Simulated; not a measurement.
Zn: one input, then a changed one

The cell was built from the diamond type and relaxed in the same program, and has space group Fd-3m; it needn't be a known or the stable phase.

First run: DFT, PBE, all-electron LAPW, scalar-relativistic.

Command: `dft run input.yaml --threads 1 --pin off --max-ram 2048MiB --backend cpu --events-out ev --progress --plain --runs-dir out` The run took 47 s on 1 thread of Arm Neoverse V1 (shared host), peak memory 0.41 GiB.

```yaml
crystal:
  lattice:
    - [0.0, 2.9088993262, 2.9088993262]
    - [2.9088993262, 0.0, 2.9088993262]
    - [2.9088993262, 2.9088993262, 0.0]
  atoms:
    - { symbol: Zn, position: [0.0, 0.0, 0.0] }
    - { symbol: Zn, position: [0.25, 0.25, 0.25] }
kpoints:
  mp_grid: { grid: [11, 11, 11] }
  band_path:
    path:
      - [0.0, 0.0, 0.0]
      - [0.5, 0.0, 0.5]
      - [0.625, 0.25, 0.625]
      - [0.375, 0.375, 0.75]
      - [0.0, 0.0, 0.0]
      - [0.5, 0.5, 0.5]
      - [0.5, 0.25, 0.75]
      - [0.5, 0.0, 0.5]
    npoints: 14
scf:
  occupations: { method: fermi_dirac, width: 0.05 }
hamiltonian:
  xc: pbe
  pseudopotentials: { kind: all_electron, lapw: { basis_error: 0.00025 } }
output:
  forces: true
  stress: true
  eigenvalues: true
  fatbands: true
  populations: true
  dos: { projected: true, de: 0.2, e_range: [-14, 8] }
```

Result: converged; pressure 0.01 GPa; no gap on the k mesh; 6 SCF iterations.

The input is then changed:

```diff
@@ -8,5 +8,5 @@
     - { symbol: Zn, position: [0.25, 0.25, 0.25] }
 kpoints:
-  mp_grid: { grid: [11, 11, 11] }
+  mp_grid: { grid: [7, 7, 7] }
   band_path:
     path:
@@ -22,4 +22,5 @@
 scf:
   occupations: { method: fermi_dirac, width: 0.05 }
+  mixing: { algorithm: msr1, beta: 0.5 }
 hamiltonian:
   xc: pbe
@@ -29,6 +30,4 @@
   stress: true
   eigenvalues: true
-  fatbands: true
   populations: true
-  dos: { projected: true, de: 0.2, e_range: [-14, 8] }
```

Question: Predict the outcome of the changed run.

Answer: It converged; pressure 0.35 GPa; no gap on the k mesh; 6 SCF iterations.
